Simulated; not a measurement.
ThP (CrB-type structure)

Level of theory: DFT, PBE, scalar-relativistic, no spin polarisation; plane waves to 420 eV with PAW datasets, Γ-centred 10×10×8 mesh, 0.05 eV Gaussian smearing; PAW files: the program's generated set soft_2.

```xyz
4
Lattice="1.9216 -5.6793 0.0000 1.9216 5.6793 0.0000 0.0000 0.0000 4.4158" Properties=species:S:1:pos:R:3 pbc="T T T"
Th    1.9216   -4.2172    1.1040
Th    1.9216    4.2172    3.3119
P     1.9216   -1.2882    1.1040
P     1.9216    1.2882    3.3119
```

This is a trial structure; measured cells of the compound in the Crystallography Open Database are in space group Fm-3m (rock salt).

The cell is relaxed to zero pressure at this level.

Path: Γ–Y–C0 | Σ0–Γ–Z–A0 | E0–T–Y | Γ–S–R–Z–T, with Γ = (0.000, 0.000, 0.000), Y = (-0.500, 0.500, 0.000), C0 = (-0.279, 0.721, 0.000), Σ0 = (0.279, 0.279, 0.000), Z = (0.000, 0.000, 0.500), A0 = (0.279, 0.279, 0.500), E0 = (-0.279, 0.721, 0.500), T = (-0.500, 0.500, 0.500), S = (0.000, 0.500, 0.000), R = (0.000, 0.500, 0.500) in reciprocal vectors of the calculation's cell.

**Question.** Is it a metal or an insulator, and if it has a gap, where are the band edges on this path?

**Answer.** A metal: bands cross the Fermi level.

Levels between -5 and 2 eV from the Fermi level at the path's named points:
| point | below E_F (eV) | above E_F (eV) |
| --- | --- | --- |
| Γ | -2.88 -2.16 -2.08 -1.77 -1.40 -1.38 -0.95 -0.77 -0.63 | 1.45 1.47 1.61 1.74 1.79 1.90 1.97 |
| Y | -4.06 -3.15 -2.50 -1.87 -1.37 -1.36 -1.30 | 0.03 0.59 0.86 1.10 1.29 1.32 1.88 1.95 |
| C0 and Σ0 | -4.55 -4.36 -3.72 -3.20 -1.59 | 0.56 0.59 0.77 1.26 1.41 1.73 1.75 |
| Z | -4.44 -4.44 -2.77 -2.77 -2.48 -2.48 | 0.69 0.69 1.14 1.14 1.68 1.68 1.82 1.82 |
| A0 and E0 | -3.52 -3.52 -2.12 -2.12 -1.56 -1.56 -0.80 -0.80 | 1.67 1.67 1.78 1.78 |
| T | -2.83 -2.83 -2.54 -2.54 | 0.78 0.78 1.18 1.18 1.36 1.36 1.66 1.66 |
| S | -4.97 -4.66 -4.36 -4.07 -3.29 -1.15 | 0.66 0.71 0.71 0.97 1.53 1.71 1.90 |
| R | -3.28 -3.28 -2.40 -2.40 -1.59 -1.59 -0.08 -0.08 | 1.22 1.22 1.82 1.82 |

A formal count (Th⁴⁺, P³⁻) leaves 1 electron a formula unit beyond the anions' closed shells. It goes into the bands above the anion p states, which fits the metal found.

No spin–orbit coupling, a notable omission for heavy elements.

Run time: the PBE single point behind this (4 atoms in its input) took 87 s of wall time on 2 threads (processor not recorded). The program was a development build.
